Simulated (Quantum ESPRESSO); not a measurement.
Set up this calculation in Quantum ESPRESSO 7.5, as an ASE script.

* Task: relaxation of cell and atoms
* Functional: PBE
* Dispersion: rVV10
* Potentials or basis: GBRV 1.5 PBEsol
* Cutoff: 612 eV
* Density cutoff: 4898 eV
* k mesh: 10 × 10 × 9
* Occupations: fermi-dirac, width 0.136 eV
* Spin: no spin polarisation
* ASE optimiser: FIRE
* rVV10 parameter b: 6.3
* Mixing beta: 0.5
* Most SCF iterations: 120
* SCF threshold: 4e-10 Ry

The structure of ScB lies in POSCAR:

```
ScB
1.0
    2.7062974700      0.0000000000      0.0000000000
    0.0000000000      2.7062974700      0.0000000000
    0.0000000000      0.0000000000      3.5391557800
Sc B
1 1
Direct
    0.5000000000      0.5000000000      0.5000000000
    0.0000000000      0.0000000000      0.0000000000
```

The cell was built by a generator and needn't be a form met in nature.

The input as run:

run.py

```python
import numpy as np
from ase.calculators.espresso import Espresso, EspressoProfile
from ase.io import read

atoms = read('POSCAR')

input_data = {
    'control': {'calculation': 'scf', 'prefix': 'pwscf', 'outdir': './tmp', 'tprnfor': True, 'tstress': True, 'disk_io': 'low'},
    'system': {'ecutwfc': 45.0, 'ecutrho': 360.0, 'nbnd': 13, 'input_dft': 'sla+pw+pbx+pbc+vv10', 'occupations': 'smearing', 'smearing': 'fd', 'degauss': 0.00999582, 'tot_charge': -0.1},
    'electrons': {'conv_thr': 4e-10, 'electron_maxstep': 120, 'mixing_beta': 0.5},
}
pseudopotentials = {'Sc': 'sc_pbesol_v1.uspp.F.UPF', 'B': 'b_pbesol_v1.4.uspp.F.UPF'}
profile = EspressoProfile(command='pw.x', pseudo_dir='pseudo')
dft = Espresso(profile=profile, input_data=input_data, pseudopotentials=pseudopotentials, kpts=(10, 10, 9), koffset=(0, 0, 0))
atoms.calc = dft

from ase.optimize import FIRE
from ase.filters import FrechetCellFilter
done = FIRE(FrechetCellFilter(atoms), trajectory='opt.traj').run(fmax=0.02, steps=30)
print('converged', done)
print('cell (A)', np.round(atoms.cell.cellpar(), 5))
print(f'energy {atoms.get_potential_energy():.8f} eV')
print('forces (eV/A)')
print(np.round(atoms.get_forces(), 6))
print('stress (eV/A^3, Voigt)')
print(np.round(atoms.get_stress(), 8))
print(f'Fermi level {dft.get_fermi_level():.4f} eV')
```

Potentials or basis: GBRV 1.5 PBEsol.

Launch:

```bash
$ OMP_NUM_THREADS=1 python run.py
```

Results of the run:

```json
{"Relaxed volume": "13.78 Å³/atom", "Relaxed cell": "a = 3.011 Å, b = 3.011 Å, c = 3.042 Å, α = 90.00°, β = 90.00°, γ = 90.00°", "Space group after relaxing (to 0.05 Å)": "Pm-3m (No. 221)", "Energy gained by relaxing": "108.2 meV/atom", "Ionic steps": "16", "Pressure after relaxing": "0.1 GPa", "Band gap on the k mesh": "none (metal or under the smearing width)"}
```

Caveat: the potentials were made for another functional, which shifts forces and pressure; rVV10's parameter b was fitted to another functional; pairwise dispersion overbinds metals, which lowers pressure and volume.

It took 3.5 min on 1 thread of Intel(R) Xeon(R) Platinum 8488C (Sapphire Rapids), with other jobs on the host, peak memory 0.14 GiB.
